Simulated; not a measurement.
All numbers below come from an electronic-structure code, DFT PBE, scalar-relativistic, plane waves, PAW. All cells share a 420 eV cutoff and Γ-centred k meshes spaced at most about 0.3 Å⁻¹ (about 0.25 or finer for metals, 2π included). No spin polarisation.

These are static total energies at zero pressure.

Task: Order these relaxed structures of Hf₂SnS₃ by energy, lowest first, with the energy over the lowest of them.
A.

```xyz
6
Lattice="6.5659 0.0000 0.0000 -3.2829 5.6862 0.0000 0.0000 0.0000 3.4248" Properties=species:S:1:pos:R:3 pbc="T T T"
Hf    3.2829    1.8954    0.0000
Hf    0.0000    3.7908    0.0000
Sn    0.0000    0.0000    0.0000
S     1.6415    2.8431    1.7124
S     3.2829    0.0000    1.7124
S    -1.6415    2.8431    1.7124
```

B.

```xyz
6
Lattice="4.6368 0.0000 0.0000 -2.3184 4.0156 0.0000 0.0000 0.0000 6.1383" Properties=species:S:1:pos:R:3 pbc="T T T"
Hf    0.0000    2.6771    4.6681
Hf    0.0000    2.6771    1.4702
Sn    2.3184    1.3385    3.0692
S     2.3184    1.3385    0.0000
S     0.0000    0.0000    3.0692
S     0.0000    0.0000    0.0000
```

C.

```xyz
6
Lattice="5.0069 0.0000 0.0000 0.0000 5.0069 0.0000 0.0000 0.0000 5.5695" Properties=species:S:1:pos:R:3 pbc="T T T"
Hf    2.5034    2.5034    0.0000
Hf    0.0000    0.0000    0.0000
Sn    2.5034    2.5034    2.7847
S     0.0000    2.5034    0.0000
S     2.5034    0.0000    0.0000
S     0.0000    0.0000    2.7847
```

Result: A (0 meV/atom), C (82 meV/atom), B (884 meV/atom). Forms: A P6/mmm; C P4/mmm; B P-6m2. Counting S atoms around Hf and Sn (those within 1.25 times the shortest such distance or 1.15 times the sum of covalent radii, 1.27 where that leaves under three; a plus sign parts nearer from farther groups; the shortest distance is added where it exceeds 1.18 times the sum of covalent radii; a slash parts the counts of unlike sites): A has Hf 6, Sn 12 from 3.7 Å; C has Hf 4/4+2, Sn 12 from 3.5 Å; B has Hf 9, Sn 3+2. All come from invented guesses.

Spin–orbit coupling, which can matter for Hf, is left out. Cells relaxed within their symmetry can be saddle points. Some types were kept out of the candidates beforehand, so the set may lack a known form.
